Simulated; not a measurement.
Computed with DFT PBE, scalar-relativistic, plane waves, PAW. All cells share a 420 eV cutoff and Γ-centred k meshes spaced at most about 0.3 Å⁻¹ (about 0.25 or finer for metals, 2π included). No spin polarisation.

All energies are static (0 K, no zero-point motion).

Two forms of TaTi₃Si₈ were relaxed alike.

A.

```
CELL_PARAMETERS angstrom
2.41078 -4.29000 0.00000
2.41078 4.29000 0.00000
0.00000 0.00000 8.29323
ATOMIC_POSITIONS crystal
Ti 0.50000 0.50000 0.50000
Ti 0.00000 0.50000 0.24994
Ti 0.50000 0.00000 0.75006
Ta 0.00000 0.00000 0.00000
Si 0.50000 0.50000 0.83482
Si 0.00000 0.00000 0.33988
Si 0.50000 0.50000 0.16518
Si 0.00000 0.00000 0.66012
Si 0.00000 0.50000 0.90539
Si 0.50000 0.00000 0.41373
Si 0.00000 0.50000 0.58627
Si 0.50000 0.00000 0.09461
```

B.

```
CELL_PARAMETERS angstrom
2.40970 -4.14616 0.00000
2.40970 4.14616 0.00000
0.00000 0.00000 8.58306
ATOMIC_POSITIONS crystal
Ti 0.00000 0.50000 0.75041
Ti 0.50000 0.00000 0.24959
Ti 0.00000 0.00000 0.50000
Ta 0.50000 0.50000 0.00000
Si 0.15603 0.33662 0.25281
Si 0.66338 0.84397 0.74719
Si 0.84397 0.66338 0.25281
Si 0.33662 0.15603 0.74719
Si 0.33790 0.66210 0.50000
Si 0.83721 0.16279 0.00000
Si 0.66210 0.33790 0.50000
Si 0.16279 0.83721 0.00000
```

Problem. Which placement of the atoms is lower in energy, and by how much?

Solution. They are level within the accuracy (2 meV/atom apart, with B the lower in these runs). The two share one framework of sites and differ in which element sits where. A has space group C222 (No. 21), 14.3 Å³/atom and no gap on its mesh; B has space group C222 (No. 21), 14.3 Å³/atom and no gap. Counting Si atoms around Ta and Ti (those within 1.25 times the shortest such distance or 1.15 times the sum of covalent radii, 1.27 where that leaves under three), A and B both have Ta 10, Ti 10. A holds Si–Si nets (shortest 2.53 Å); B holds Si–Si bonds in all directions (shortest 2.52 Å). Both come from invented guesses. Shaken at random and relaxed again, A came back. Shaken at random and relaxed again, B came back. Checks on A: no imaginary mode on a 2×2×1 q mesh.

The k mesh leaves some 4 meV/atom of noise in the energy of each metallic cell. These runs have no spin–orbit coupling, which can matter for Ta.
